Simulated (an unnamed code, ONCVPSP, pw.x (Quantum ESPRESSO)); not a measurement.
**From atom to crystal: ONCV potential for tantalum**

ONCVPSP 4.0.1.1 (patched build) input, shortened (lines: element, Z, core and valence counts, functional; n l f; lmax; l rc ep ncon nbas qcut; lloc lpopt rc5 dvloc0; l nproj debl; icmod fcfact rcfact), PBE, scalar-relativistic:

```
  Ta 73.00   10    4        4      upf
    1    0    2.00
    2    0    2.00
    2    1    6.00
    3    0    2.00
    3    1    6.00
    3    2   10.00
    4    0    2.00
    4    1    6.00
    4    2   10.00
    4    3   14.00
    5    0    2.00
    5    1    6.00
    5    2    3.00
    6    0    2.00
    2
    0    1.65    0.00    3    8    9.00
    1    2.15    0.00    4    7    6.80
    2    2.80    0.00    4    9    6.70
    4    5    1.60    4.00
    0    2    2.80
    1    2    1.80
    2    2    2.50
    0    0.00    0.00
```

Atomic tests: cutoffs needed: 25 Ha and 30 Ha (the cutoffs (Ha) at which the residual kinetic energy of the hardest occupied pseudo-wave falls to 1 and 0.1 mHa per electron); ghost test: no bound ghost flagged; GHOST(+) flags only above 600 eV; largest excitation error: -256 meV (all-electron minus pseudo) for 5s1 5p6 5d3 6s2, out of 4 test configurations.

Crystal test: fcc Ta in pw.x 7.5, no spin, 13³ k-points, Fermi–Dirac smearing 0.01 Ry, cutoffs 70/280 Ry. The reference is all-electron LAPW (unnamed code) with the same functional, mesh and smearing; V0 and B0 come from Birch–Murnaghan fits to the pressures at five volumes. Errors are pseudo minus all-electron; Δ is the rms difference of the E(V) curves that follow from these fits, minima aligned, over ±6 % about the mean V0. Mesh and smearing are coarse, so the numbers serve the comparison and aren't converged zero-temperature values; the lattice is a test structure that the element need not adopt.

| V (Å³/atom) | P all-electron (GPa) | P pseudo (GPa) |
| --- | --- | --- |
| 17.984 | 9.60 | 8.15 |
| 18.458 | 4.06 | 2.75 |
| 18.931 | -0.85 | -2.05 |
| 19.404 | -5.22 | -6.31 |
| 19.878 | -9.10 | -10.10 |

All-electron: a0 = 4.224 Å (V0 = 18.84 Å³/atom), B0 = 188.4 GPa.

Pseudopotential: mean pressure error (GPa): -1.21; a0 (Å): 4.215; a0 error (%): -0.22; B0 error (%): -0.0; Δ (meV/atom): 5.1.

**Question.** At the middle volume, how do free energy and pressure move when the wave cutoff is lowered (ecutrho kept at four times it)?

**Answer.**

| cutoff (Ry) | shift of F (meV/atom) | shift of P (GPa) |
| --- | --- | --- |
| 32 | +2688.4 | -83.90 |
| 42 | +410.2 | -19.40 |
| 56 | +17.1 | -1.37 |

The run at the middle volume (84 k-points, 7 iterations) took about 22 s on one core of a shared host (Neoverse-N1, 64 threads, 124 GiB, load 63).
